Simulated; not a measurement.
Theory: DFT PBE, scalar-relativistic, plane waves, PAW. Settings: cutoff 420 eV, Γ-centred meshes spaced at most about 0.3 Å⁻¹, and about 0.25 Å⁻¹ or finer for metals (2π included), Gaussian smearing. No spin polarisation.

Temperature and zero-point effects are left out.

Compare these two cells of Mg5SnN2, each relaxed at this level.

A.

```xyz
16
Lattice="-3.1749 3.1749 6.2175 3.1749 -3.1749 6.2175 3.1749 3.1749 -6.2175" Properties=species:S:1:pos:R:3 pbc="T T T"
Mg    2.2024    0.9724    4.8310
Mg    2.2024    0.9724    7.6040
Mg    0.9724    2.2024   -1.3865
Mg    0.9724    2.2024    1.3865
Mg    4.1473    0.9724   -1.3865
Mg    4.1473    0.9724    1.3865
Mg    0.0000    0.0000    0.0000
Mg   -0.9724    2.2024    4.8310
Mg   -0.9724    2.2024    7.6040
Mg    0.0000    0.0000    6.2175
Sn    0.0000    0.0000    3.1088
Sn    0.0000    0.0000    9.3263
N     1.0501    2.1247    6.2175
N     2.1247    1.0501    0.0000
N     2.1247   -1.0501    6.2175
N     1.0501    4.2250    0.0000
```

B.

```xyz
8
Lattice="-2.1351 2.1351 7.4288 2.1351 -2.1351 7.4288 2.1351 2.1351 -7.4288" Properties=species:S:1:pos:R:3 pbc="T T T"
Mg    0.0000    2.1351    2.1057
Mg    2.1351    0.0000    2.1057
Mg    2.1351    0.0000    5.3231
Mg    0.0000    2.1351    5.3231
Mg    0.0000    0.0000    7.4288
Sn    0.0000    0.0000    0.0000
N     0.0000    0.0000    9.7329
N     0.0000    0.0000    5.1248
```

**Question.** Which is lower in energy, and by how much?

**Answer.** They are level within the accuracy (under 1 meV/atom apart). A has space group I4/mcm (No. 140), 15.7 Å³/atom and no gap on its mesh; B has space group I4/mmm (No. 139), 16.9 Å³/atom and no gap. Counting Mg or Sn atoms around N (for each partner element, those within 1.25 times its shortest distance or 1.15 times the sum of covalent radii, where it is the nearest in units of that sum or under 1.3), A has N 8 and B has N 5. Both come from invented guesses. The lowest form computed isn't among them: it has space group P3m1 (No. 156), 17.7 Å³/atom and lies 84 meV/atom below the best shown.

For metals, differences of a few meV/atom aren't resolved. Cells relaxed within their symmetry can be saddle points. Some candidate types were left out of the draw beforehand, so a known form may be missing.
